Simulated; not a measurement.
**MgF2: the band gap up the ladder of functionals**

The task here is to estimate one member of a computed series from the others.

Program: an electronic-structure code. PAW datasets, plane waves. Spin-unpolarised throughout. Whether this structure exists isn't addressed.

### Starting point

The cell was relaxed beforehand with r2SCAN.

It is cubic, Fm-3m (No. 225); conventional cell a = 4.923 Å, 9.94 Å³ an atom. Mg has 8 F at 2.13 Å; F has 4 Mg at 2.13 Å.

As a file:

```xyz
3
Lattice="0.0000 2.4613 2.4613 2.4613 0.0000 2.4613 2.4613 2.4613 0.0000" Properties=species:S:1:pos:R:3 pbc="T T T"
Mg    0.0000    0.0000    0.0000
F     1.2307    1.2307    1.2307
F     3.6920    3.6920    3.6920
```

Set-up of the first run:

The input, input.yaml:

```yaml
crystal:
  lattice:
    - [0.0, 2.4613375094, 2.4613375094]
    - [2.4613375094, 0.0, 2.4613375094]
    - [2.4613375094, 2.4613375094, 0.0]
  atoms:
    - { symbol: Mg, position: [0.0, 0.0, 0.0] }
    - { symbol: F, position: [0.25, 0.25, 0.25] }
    - { symbol: F, position: [0.75, 0.75, 0.75] }
kpoints:
  mp_grid: { grid: [10, 10, 10] }
  band_path:
    path:
      - [[0.0, 0.0, 0.0], [0.5, 1.766108562419e-34, 0.5], [0.625, 0.25, 0.625]]
      - [[0.375, 0.375, 0.75], [0.0, 0.0, 0.0], [0.5, 0.5, 0.5], [0.5, 0.25, 0.75], [0.5, 1.766108562419e-34, 0.5]]
    npoints: 10
hamiltonian:
  xc: pbe
scf:
  occupations: { method: fermi_dirac, width: 0.02 }
  n_extra_bands: 4
output:
  forces: true
  stress: true
  eigenvalues: true
```

On the command line:

```
> dft run input.yaml --threads 2 --pin off --max-ram 2211MiB --backend cpu --events-out ev --progress --plain --runs-dir out
```

Steps of the session up to this table: PBE bands along the symmetry lines; r2SCAN at the same geometry; HSE06 at the same geometry; Single point with PBE0; LDA at the same geometry; Quasiparticle levels, G0W0@PBE; G0W0 on PBE; DDH-PBE0 at the same geometry; Single point with LC-ωPBE; r2SCANh at the same geometry.

One of the session's tables, all rows but one given; the rest of the session is left out.

| level | gap (eV) |
| --- | --- |
| PBE | 6.50 |
| r2SCAN | 7.34 |
| HSE06 | 8.70 |
| PBE0 | 9.47 |
| LDA | 6.18 |
| G0W0@PBE (89 empty bands) | 10.18 |
| G0W0@PBE (220 empty bands) | 10.43 |
| DDH-PBE0 | ? |
| LC-ωPBE | 14.42 |
| r2SCANh | 8.40 |

**Question.** Estimate the row for DDH-PBE0.

**Answer.** gap (eV): 12.11. In the column «gap (eV)» it lies between G0W0@PBE (220 empty bands) (10.43) and LC-ωPBE (14.42).

Meshes: PBE 10×10×10, r2SCAN 10×10×10, HSE06 6×6×6, PBE0 6×6×6, LDA 10×10×10, DDH-PBE0 6×6×6, LC-ωPBE 6×6×6, r2SCANh 6×6×6.

What this shows: The gap runs from 6.18 eV (LDA) to 14.42 eV (LC-ωPBE). Against G0W0@PBE, PBE is short by 3.93 eV, at 62 % of it, and r2SCAN 70 %. PBE0 lies 0.76 eV above HSE06, which differs from it by screening the long-range exchange. G0W0 values are finite-basis, finite-mesh values.

To keep in mind: Warnings in the runs' records: stress exchange threshold loose, stress scf threshold loose.

Cost: 10 timed runs behind this (inputs of 3 atoms) needed 0.92 s to 2.6 min of wall time each (median 24 s), on 2 threads of Arm Neoverse V1. Among them: LDA single point, 0.92 s; PBE band structure, 1.1 s; r2SCAN single point, 2.3 s; PBE0 single point, 23 s; HSE06 single point, 24 s; r2SCANh single point, 27 s. The times give a sense of scale, and aren't a controlled comparison. The hosts were shared, so the times are rough. The program was a development build.
